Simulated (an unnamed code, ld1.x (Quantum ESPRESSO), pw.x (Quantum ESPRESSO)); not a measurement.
**From atom to crystal: TM potential for Li (Z = 3)**

- Element: lithium (Li)
- Generator: ld1.x (Quantum ESPRESSO) 7.5
- Type: norm-conserving Troullier–Martins (Kleinman–Bylander form)
- Functional: PBE
- Relativity: scalar-relativistic
- Frozen core: [He]
- Valence charge: 1
- Reference configuration: 2s1 2p0
- Partial waves: 2p (bound, empty): rc 4.20 bohr; 3d channel at 0.4 Ry: rc 3.35 bohr; 2s (bound): rc 2.40 bohr
- Local potential: the s channel
- Core correction: none

Atomic tests: cutoffs needed: 6 Ry and 6 Ry (the cutoffs (Ry, on a coarse ladder) from which the occupation-weighted sum of valence levels, in a spherical-Bessel basis at the reference potential, stays within 10 and 1 mRy of its value at 400 Ry); ghost test: no extra level below or beside the all-electron valence levels (p, d, s, f tested) (spherical-Bessel basis up to 400 Ry, 20 bohr box); largest excitation error: +4.9 meV (all-electron minus pseudo) for 2s0.5 2p0, out of 2 test configurations.

Crystal test: fcc Li in pw.x 7.5, no spin, 13³ k-points, Fermi–Dirac smearing 0.01 Ry, cutoffs 35/140 Ry. The reference is all-electron LAPW (unnamed code) with the same functional, mesh and smearing; V0 and B0 come from Birch–Murnaghan fits to the pressures at five volumes. Errors are pseudo minus all-electron; Δ is the rms difference of the E(V) curves that follow from these fits, minima aligned, over ±6 % about the mean V0. Mesh and smearing are coarse, so the numbers serve the comparison and aren't converged zero-temperature values; the lattice is a test structure that the element need not adopt.

```json
{"V (Å³/atom)": "19.331", "P all-electron (GPa)": "0.71", "P pseudo (GPa)": "-0.35"}
{"V (Å³/atom)": "19.839", "P all-electron (GPa)": "0.31", "P pseudo (GPa)": "-0.65"}
{"V (Å³/atom)": "20.348", "P all-electron (GPa)": "-0.05", "P pseudo (GPa)": "-0.91"}
{"V (Å³/atom)": "20.857", "P all-electron (GPa)": "-0.37", "P pseudo (GPa)": "-1.15"}
{"V (Å³/atom)": "21.365", "P all-electron (GPa)": "-0.66", "P pseudo (GPa)": "-1.36"}
```

All-electron: a0 = 4.329 Å (V0 = 20.28 Å³/atom), B0 = 13.7 GPa.

Pseudopotential: mean pressure error (GPa): -0.88. The pressure does not cross zero within the volumes sampled, so no fit is given. The largest radius (4.20 bohr) exceeds half the bond length (2.90 bohr), so the spheres overlap, which is one possible source of error among others. This is a poor potential for the solid.

At the middle volume, how do free energy and pressure move when the wave cutoff is lowered (ecutrho kept at four times it)?

| cutoff (Ry) | shift of F (meV/atom) | shift of P (GPa) |
| --- | --- | --- |
| 16 | +0.6 | -0.02 |
| 21 | +0.1 | -0.00 |
| 28 | +0.1 | +0.00 |

The run at the middle volume (84 k-points, 8 iterations) took about 4.5 s on one core of a shared host (Neoverse-V1, 32 threads, 247 GiB, load 29).
